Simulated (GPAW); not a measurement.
Wanted: an ASE script for a GPAW 26.7.0 run.

```
Task                : optical spectrum
Functional          : LDA
Potentials or basis : the program's PAW data sets (release 1.2.1) made for this functional
Cutoff              : 400 eV
Basis               : pw
k mesh              : 8 × 8 × 6
Occupations         : fermi-dirac, width 0.05 eV
Spin                : no spin polarisation
Eta                 : 0.1 eV
Response ecut       : 50 eV
Scissors            : 0 eV
Kernel              : RPA
Maxiter             : 150
Response k mesh     : 19 × 19 × 13
Domega0             : 0.05 eV
Omega2              : 10 eV
Response bands      : 36
Directions          : ["x", "z"]
Intraband           : yes
```

The structure of IrRu lies in POSCAR:

```
IrRu
1.0
    2.7576862800      0.0000000000      0.0000000000
    0.0000000000      2.7576862800      0.0000000000
    0.0000000000      0.0000000000      3.8997364100
Ru Ir
1 1
Direct
    0.0000000000      0.0000000000      0.0000000000
    0.5000000000      0.5000000000      0.5000000000
```

The cell was built by a generator and needn't be a form met in nature.

These files were run (other wordings do the same):

run.py

```python
from ase.dft.bandgap import bandgap
from ase.io import read, write
from gpaw import GPAW, PW
from gpaw.response.df import DielectricFunction

atoms = read('POSCAR')

calc = GPAW(mode=PW(400),
            xc='LDA',
            kpts={'size': (8, 8, 6), 'gamma': True},
            occupations={'name': 'fermi-dirac', 'width': 0.05},
            nbands=29,
            convergence={'density': 1e-06},
            maxiter=150,
            txt='gpaw.txt')
atoms.calc = calc
energy = atoms.get_potential_energy()
calc.write('gs.gpw')
write('result.traj', atoms)
print(f'Energy: {energy:.6f} eV')
print('Fermi level:', round(calc.get_fermi_level(), 4), 'eV')
print(f'Gap: {bandgap(calc)[0]:.4f} eV, direct: {bandgap(calc, direct=True)[0]:.4f} eV')

dense = calc.fixed_density(kpts={'size': (19, 19, 13), 'gamma': True},
                           nbands=42, convergence={'bands': 36, 'eigenstates': 1e-7},
                           update_fermi_level=True, txt='dense.txt')
dense.write('dense.gpw', mode='all')

df = DielectricFunction('dense.gpw', frequencies={'type': 'nonlinear', 'domega0': 0.05, 'omega2': 10},
                        eta=0.1, ecut=50, nbands=36, rate='eta', txt='df.txt')
for direction in ['x', 'z']:
    df.get_dielectric_function(xc='RPA', direction=direction, filename=f'df_{direction}.csv')
```

Potentials or basis: the program's PAW data sets (release 1.2.1) made for this functional, pw.

The run is started by

```console
$ OMP_NUM_THREADS=1 python run.py
```

It gave:

| Quantity | Value |
| --- | --- |
| Band gap on the k mesh | none (metal or under the smearing width) |

Caveat: the intraband term hangs on this k mesh; the long-wavelength limit can be off by several per cent where d states take part; independent-particle spectra lack excitons.

Run time: 3.5 min on 1 thread of Arm Neoverse V2 (shared host), peak memory 0.52 GiB.
